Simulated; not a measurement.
**Vibrational response of YZn**

Level of theory: DFT PBE, scalar-relativistic, plane waves, PAW. Plane waves to 420 eV; Γ-centred k mesh 16×16×16; Fermi-Dirac smearing of 0.15 eV. No spin polarisation. Phonons by linear response, acoustic sum rule imposed.

The cell, relaxed at this level:
```xyz
2
Lattice="3.5789 0.0000 0.0000 0.0000 3.5789 0.0000 0.0000 0.0000 3.5797" Properties=species:S:1:pos:R:3 pbc="T T T"
Y     1.7894    1.7894    1.7898
Zn    0.0000    0.0000    0.0000
```

The cell has the caesium chloride type, in a space group that the Crystallography Open Database lists for this formula; it was reached from a generator's guess. In a metal, frequencies depend on the k mesh and the smearing, soft modes most.

Optical modes at Γ:
```json
{"frequency (cm⁻¹)": "140", "degeneracy": "3"}
```

All 3 optical modes at Γ are real: no displacement of atoms at fixed cell lowers the energy to second order. Strains and modes at other wave vectors aren't tested by this run.

The PBE phonon run behind this took 2.7 min (wall time) on one thread of Arm Neoverse V2, with a peak memory of 1.6 GiB. Command: `dft run input.yaml --threads 1 --pin off --max-ram 2560MiB --backend cpu --events-out ev --progress --plain --runs-dir out`. The host was shared, and the program was a development build.
